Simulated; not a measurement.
**InHg from its elements: all-electron against pseudopotential results**

```yaml
crystal:
  lattice:
    - [1.87489, 1.08247, 4.47988]
    - [-1.87489, 1.08247, 4.47988]
    - [0.00000, -2.16494, 4.47988]
  atoms:
    - { symbol: In, position: [0.50000, 0.50000, 0.50000] }
    - { symbol: Hg, position: [0.00000, 0.00000, 0.00000] }
```

The cell comes from a relaxation on PAW files under the same functional, begun from a database entry that needn't be the ground state.

Level of theory: DFT with PBE, scalar-relativistic, in the program; a Γ-centred 14×14×14 k mesh, Fermi–Dirac smearing of 0.05 eV, no spin polarisation. LAPW: all electrons, basis error target 0.5 meV/atom; PAW: frozen-core files, cutoff 420 eV.

The elements are taken as Hg alpha-Hg, In bct, each relaxed on PAW files under the same functional and computed by the same method as the compound; zero-point and thermal terms are left out.

Spin–orbit coupling is left out, which matters for the heavy atoms. The relaxed volume lies +12 % from the database entry's, so this cell isn't the real material's; missing dispersion or a faulty entry can cause that.

(1) What is the formation energy by LAPW, and how far do the other methods lie from it?

(2) Give the LAPW value for one formula unit in kJ/mol.

Answers

(1) -0.014 eV/atom; PAW +0.2 meV/atom. The compound is bound against these elements; other compounds of the system weren't compared.

(2) -0.014 eV/atom × 2 atoms × 96.485 kJ/(mol·eV) = -2.7 kJ/mol, at zero temperature and without zero-point motion.

Timing: of two timed runs behind this (inputs of 2 atoms), the shorter took 8.4 s of wall time and the longer 50 s, on 2 threads of Arm Neoverse V2. Launch command: `dft run input.yaml --threads 2 --pin off --max-ram 5120MiB --backend cpu --events-out ev --progress --plain --runs-dir out`. The hosts were shared with other jobs. The program was a development build.
